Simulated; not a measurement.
**SiAs₂ — As-75 nuclear quadrupole resonance**

Cell: a structure deposited in the COD whose atoms were relaxed with PBE, the cell held.

Space group Pa-3 (No. 205); a = 6.0232 Å.

| site | Wyckoff | site symmetry | x | y | z |
| --- | --- | --- | --- | --- | --- |
| Si | 4a | .-3. | 0.0000 | 0.0000 | 0.0000 |
| As | 8c | .3. | 0.3838 | 0.3838 | 0.3838 |

One atom of each set is listed.

Method: Kohn–Sham DFT, r2SCAN, plane waves and PAW, scalar-relativistic, 500 eV cutoff, Γ-centred 6×6×6 k-points, Fermi–Dirac smearing 0.05 eV.

As-75: I = 3/2, Q = 311.0 mb (year-2017 value). Static lattice, zero field.

Task: Predict the zero-field As-75 lines of each site.

Result: For I = 3/2 there is one line, ν = (|C_Q|/2)(1 + η²/3)^½.

| site | atoms | V_zz (10²¹ V/m²) | C_Q (MHz) | η | line frequencies (MHz) |
| --- | --- | --- | --- | --- | --- |
| As | 8 | 12.74 | 95.8 | 0.00 | 47.9 |

An axis of threefold or higher order runs through As, so V_zz lies along it and η is zero. The structure holds As–As bonds (2.42 Å).

The run finds no gap above 0.1 eV (a metal, or nearly one), so the gradients can move by 10 % or more with the k-mesh.

Run time: the run behind this (12 atoms in its input) took 60 s of wall time on one thread of Arm Neoverse V2. The command was `dft run input.yaml --threads 1 --pin off --max-ram 2560MiB --backend cpu --events-out ev --progress --plain --runs-dir out`. The host was shared with other jobs. The program was a development build.
